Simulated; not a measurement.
Method: DFT PBE, scalar-relativistic, plane waves, PAW. All cells share a 420 eV cutoff and Γ-centred k meshes spaced at most about 0.3 Å⁻¹ (2π included). No spin polarisation in the final relaxations.

All energies are static (0 K, no zero-point motion). All come from trial cells, and lower structures may exist.

Question: Order these relaxed structures of YAl5N6 by energy, lowest first, with the energy over the lowest of them.
A.

Space group P4/mmm (No. 123). a = 3.082 Å, b = 3.082 Å, c = 12.461 Å, α = 90.00°, β = 90.00°, γ = 90.00°
| atom | site | symmetry | x | y | z |
| --- | --- | --- | --- | --- | --- |
| Y | 1a | 4/mmm | 0.0000 | 0.0000 | 0.0000 |
| Al | 2g | 4mm | 0.0000 | 0.0000 | 0.6555 |
| Al | 2h | 4mm | 0.5000 | 0.5000 | 0.8127 |
| Al | 1d | 4/mmm | 0.5000 | 0.5000 | 0.5000 |
| N | 2g | 4mm | 0.0000 | 0.0000 | 0.8109 |
| N | 1c | 4/mmm | 0.5000 | 0.5000 | 0.0000 |
| N | 2h | 4mm | 0.5000 | 0.5000 | 0.3438 |
| N | 1b | 4/mmm | 0.0000 | 0.0000 | 0.5000 |

B.

Space group P-3m1 (No. 164). a = 2.990 Å, b = 2.990 Å, c = 14.665 Å, α = 90.00°, β = 90.00°, γ = 120.00°
```json
{"atom": "Y", "site": "1a", "symmetry": "-3m.", "x": "0.0000", "y": "0.0000", "z": "0.0000"}
{"atom": "Al", "site": "2d", "symmetry": "3m.", "x": "0.6667", "y": "0.3333", "z": "0.6594"}
{"atom": "Al", "site": "2d", "symmetry": "3m.", "x": "0.3333", "y": "0.6667", "z": "0.8192"}
{"atom": "Al", "site": "1b", "symmetry": "-3m.", "x": "0.0000", "y": "0.0000", "z": "0.5000"}
{"atom": "N", "site": "2c", "symmetry": "3m.", "x": "0.0000", "y": "0.0000", "z": "0.7389"}
{"atom": "N", "site": "2d", "symmetry": "3m.", "x": "0.6667", "y": "0.3333", "z": "0.8957"}
{"atom": "N", "site": "2d", "symmetry": "3m.", "x": "0.6667", "y": "0.3333", "z": "0.4203"}
```

C.

Space group P31m (No. 157). a = 5.635 Å, b = 5.635 Å, c = 5.099 Å, α = 90.00°, β = 90.00°, γ = 120.00°
| atom | site | symmetry | x | y | z |
| --- | --- | --- | --- | --- | --- |
| Y | 1a | 3.m | 0.0000 | 0.0000 | 0.9751 |
| Al | 2b | 3.. | 0.6667 | 0.3333 | 0.9966 |
| Al | 3c | ..m | 0.0000 | 0.3497 | 0.5020 |
| N | 2b | 3.. | 0.6667 | 0.3333 | 0.3738 |
| N | 1a | 3.m | 0.0000 | 0.0000 | 0.4425 |
| N | 3c | ..m | 0.0000 | 0.3852 | 0.8719 |

Answer: C (0 meV/atom), B (232 meV/atom), A (298 meV/atom). Forms: C Y and Al ordered on wurtzite sites, P31m; B Y and Al ordered on rock salt sites, P-3m1; A Y and Al ordered on rock salt sites, P4/mmm. Counting N atoms around Al and Y (those within 1.25 times the shortest such distance or 1.15 times the sum of covalent radii; a plus sign parts nearer from farther groups; a slash parts the counts of unlike sites): C has Y 4+1, Al 4; B has Y 6, Al 6; A has Y 6, Al 1+5/2+4.

Cells relaxed within their symmetry can be saddle points. Some structure types and database cells were kept out of the candidates from the start, so a known form may be missing.

Time and hardware: 3 of the runs behind this (PBE cell relaxation; inputs of 12 atoms) took 77 to 93 s of wall time each, on one thread of Arm Neoverse V1. Launch command: `dft run input.yaml --threads 1 --pin off --max-ram 2560MiB --backend cpu --events-out ev --progress --plain --runs-dir out`. The hosts were shared, so the times are rough. The program was a development build.
